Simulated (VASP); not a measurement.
# NaF (Villiaumite): NMR shieldings

Aim: NMR shielding tensors and field gradients of NaF (Villiaumite). The cell is of the rock-salt type, one of the forms listed for this formula, which need not be the common one. The start is a cell from a database of measured crystal structures.

Method: PBE; plane waves and PAW (Na_pv, F), in the first sound run; inputs show where later runs differ, in VASP 6.6.1.

## (1) Starting point

The structure is cubic, space group Fm-3m (No. 225). The conventional cell has a = 4.640 Å, b = 4.640 Å, c = 4.640 Å, α = 90.00°, β = 90.00°, γ = 90.00°. Na has 6 F at 2.32 Å nearest. Nearest to F lie 6 Na at 2.32 Å. Farther neighbours and most contacts between anions are not listed.

Structure file:

```cif
data_structure
_symmetry_space_group_name_H-M 'P 1'
_symmetry_Int_Tables_number 1
_cell_length_a 3.2810
_cell_length_b 3.2810
_cell_length_c 3.2810
_cell_angle_alpha 60.000
_cell_angle_beta 60.000
_cell_angle_gamma 60.000
_cell_volume 24.97
loop_
_atom_site_label
_atom_site_type_symbol
_atom_site_fract_x
_atom_site_fract_y
_atom_site_fract_z
_atom_site_occupancy
Na1 Na 0.00000 0.00000 0.00000 1
F2 F 0.50000 0.50000 0.50000 1
```

## (2) Ground state

A ground-state run shows first whether the cell has a gap, which the next steps need; its size sets how fine their mesh has to be.

Contents of INCAR:

```
SYSTEM = NaF
PREC = Accurate
ENCUT = 520
EDIFF = 1E-07
NELM = 100
ISMEAR = 0
SIGMA = 0.01
LREAL = .FALSE.
ALGO = Normal
GGA = PE
NBANDS = 13
LORBIT = 11
LWAVE = .FALSE.
LCHARG = .FALSE.
KPAR = 4
```

Contents of POSCAR:

```
NaF
1.0
    0.0000000000      2.3200000000      2.3200000000
    2.3200000000      0.0000000000      2.3200000000
    2.3200000000      2.3200000000      0.0000000000
Na F
1 1
Direct
    0.0000000000      0.0000000000      0.0000000000
    0.5000000000      0.5000000000      0.5000000000
```

Contents of KPOINTS:

```
Automatic mesh
0
Gamma
7 7 7
0 0 0
```

PAW data sets: Na_pv and F (PBE family, release 64).

On the command line:

```sh
> mpirun -np 4 vasp_std
```

Log:

```text
[banner, memory and clock lines left out]
running    4 mpi-ranks, on    1 nodes
 distrk:  each k-point on    1 cores,    4 groups
 distr:  one band on    1 cores,    1 groups

 POSCAR found type information on POSCAR NaF
 POSCAR found :  2 types and       2 ions
 LDA part: xc-table for (Slater+PW92), standard interpolation
 POSCAR, INCAR and KPOINTS ok, starting setup
 FFT: planning ... GRIDC
 FFT: planning ... GRID_SOFT
 FFT: planning ... GRID
 WAVECAR not read
 entering main loop
       N       E                     dE             d eps       ncg     rms          rms(c)
DAV:   1     0.113868635919E+03    0.11387E+03   -0.79738E+03   520   0.132E+03
DAV:   2    -0.347325067374E+01   -0.11734E+03   -0.10821E+03   568   0.346E+02
DAV:   3    -0.940904427644E+01   -0.59358E+01   -0.59229E+01   620   0.763E+01
DAV:   4    -0.945845880438E+01   -0.49415E-01   -0.49411E-01   570   0.740E+00
DAV:   5    -0.945897925896E+01   -0.52045E-03   -0.52045E-03   645   0.789E-01    0.542E+00
DAV:   6    -0.857094436205E+01    0.88803E+00   -0.32752E+00   595   0.159E+01    0.183E+00
DAV:   7    -0.856075433356E+01    0.10190E-01   -0.28128E-02   560   0.215E+00    0.105E+00
DAV:   8    -0.856216172105E+01   -0.14074E-02   -0.28840E-02   525   0.364E+00    0.140E-01
DAV:   9    -0.856286806267E+01   -0.70634E-03   -0.40265E-03   600   0.608E-01    0.114E-01
DAV:  10    -0.856277801381E+01    0.90049E-04   -0.68350E-04   535   0.316E-01    0.134E-02
DAV:  11    -0.856277643872E+01    0.15751E-05   -0.22578E-05   615   0.748E-02    0.287E-03
DAV:  12    -0.856277675839E+01   -0.31968E-06   -0.13970E-06   545   0.156E-02    0.205E-03
DAV:  13    -0.856277658184E+01    0.17655E-06   -0.32246E-07   545   0.522E-03    0.594E-04
DAV:  14    -0.856277653577E+01    0.46075E-07   -0.25780E-08   325   0.247E-03
   1 F= -.85627765E+01 E0= -.85627765E+01  d E =-.264745E-18
```

Elapsed: 5.4 s, on 4 MPI ranks of AMD EPYC 7R43, shared host; peak memory 0.41 GiB; 17 s of CPU time.

The logs omit lines about the potential files and the build; timing stands in the text.

Parts of OUTCAR (step 2):

```text
ion  position               nearest neighbor table
   1  0.000  0.000  0.000-   2 2.32   2 2.32   2 2.32   2 2.32   2 2.32   2 2.32
   2  0.500  0.500  0.500-   1 2.32   1 2.32   1 2.32   1 2.32   1 2.32   1 2.32

  LATTYP: Found a face centered cubic cell.
 ALAT       =     4.6400000000

 Subroutine GETGRP returns: Found 48 space group operations
 (whereof 48 operations were pure point group operations)

The static configuration has the point symmetry O_h .

 Found     20 irreducible k-points:

   k-points           NKPTS =     20   k-points in BZ     NKDIM =     20   number of bands    NBANDS=     13

   dimension x,y,z NGX =    24 NGY =   24 NGZ =   24
   dimension x,y,z NGXF=    48 NGYF=   48 NGZF=   48

   ENCUT  =  520.0 eV  38.22 Ry    6.18 a.u.   6.10  6.10  6.10*2*pi/ulx,y,z

   NELECT =      14.0000    total number of electrons

 k-points in reciprocal lattice and weights: Automatic mesh
   0.00000000  0.00000000  0.00000000       0.003
   0.14285714  0.00000000  0.00000000       0.023
   0.28571429  0.00000000  0.00000000       0.023
   0.42857143  0.00000000  0.00000000       0.023
   0.14285714  0.14285714  0.00000000       0.017
   0.28571429  0.14285714  0.00000000       0.070
   0.42857143  0.14285714  0.00000000       0.070
  -0.42857143  0.14285714  0.00000000       0.070
  -0.28571429  0.14285714  0.00000000       0.070
[...]
-0.42857143  0.42857143  0.14285714       0.070
  -0.28571429  0.42857143  0.14285714       0.070

 average (electrostatic) potential at core
       1 -46.9119       2 -77.4413

 E-fermi :  -2.0436

 k-point     1 :       0.0000    0.0000    0.0000
  band No.  band energies     occupation
    ...
      3     -21.0593      2.00000
      4     -21.0593      2.00000
      5      -2.1010      2.00000
      6      -2.1010      2.00000
      7      -2.1010      2.00000
      8       4.1776      0.00000
      9      16.8475      0.00000
     10      16.8475      0.00000
     11      16.8476      0.00000
     12      19.7029      0.00000
    ...

 k-point     2 :       0.1429    0.0000    0.0000
  band No.  band energies     occupation
    ...
      3     -21.0616      2.00000
      4     -20.7906      2.00000
      5      -2.4727      2.00000
      6      -2.1495      2.00000
      7      -2.1494      2.00000
      8       4.8760      0.00000
      9      14.7965      0.00000
     10      17.1503      0.00000
     11      17.1504      0.00000
     12      21.1749      0.00000
    ...

 k-point     3 :       0.2857    0.0000    0.0000
  band No.  band energies     occupation
    ...
      3     -21.0667      2.00000
      4     -20.4891      2.00000
      5      -3.1580      2.00000
      6      -2.2566      2.00000
      7      -2.2566      2.00000
      8       6.4827      0.00000
      9      12.5063      0.00000
     10      17.7345      0.00000
     11      17.7345      0.00000
     12      20.5526      0.00000
    ...

  Total        0.2818902      0.2818902      0.2818902      0.0000000     -0.0000000      0.0000000
  in kB       18.0840855     18.0840855     18.0840855      0.0000000     -0.0000000      0.0000000
  external PRESSURE =      18.0840855 kB  Pullay stress =       0.0000000 kB

  energy-cutoff  :      520.00
  volume of cell :       24.97
      direct lattice vectors                 reciprocal lattice vectors
     0.000000000  2.320000000  2.320000000    -0.215517241  0.215517241  0.215517241
     2.320000000  0.000000000  2.320000000     0.215517241 -0.215517241  0.215517241
     2.320000000  2.320000000  0.000000000     0.215517241  0.215517241 -0.215517241

 POSITION                                       TOTAL-FORCE (eV/Angst)
 -----------------------------------------------------------------------------------
      0.00000      0.00000      0.00000         0.000000     -0.000000     -0.000000
      2.32000      2.32000      2.32000        -0.000000      0.000000      0.000000
 -----------------------------------------------------------------------------------
    total drift:                                0.000000     -0.000000      0.000000

  FREE ENERGIE OF THE ION-ELECTRON SYSTEM (eV)
  ---------------------------------------------------
  free  energy   TOTEN  =        -8.5627765358 eV

  energy  without entropy=       -8.5627765358  energy(sigma->0) =       -8.56277654

 total charge
# of ion       s       p       d       tot
------------------------------------------
    1        0.050   5.994   0.000   6.044
    2        1.729   4.381   0.000   6.110
--------------------------------------------------
tot          1.778  10.375   0.000  12.154

[... 3 further parts left out ...]
```

The gap is read on the k-mesh alone, so it is an upper bound where the band edges lie off the mesh.

Numbers from this step:

```
free energy (TOTEN)            : -8.563 eV
Fermi energy                   : -2.044 eV
pressure                       : 1.808 GPa
gap on the k-mesh              : 6.279 eV
least direct gap on the k-mesh : 6.279 eV
```

The cell has a gap of 6.28 eV on this mesh.

[end of part 1 of 3]

[Lines on the potential files, build, host, timing and source positions are cut from VASP's logs without a mark.]

[Logs are printed without paths, hosts, clocks, repeated set-up lines and the standing remarks that a program may print on its own settings, such as how far it seeks lower states.]

[Hosts, paths, dates, database ids (printed as entryN), source tags and the programs' standing remarks are cut or masked in the printed files.]
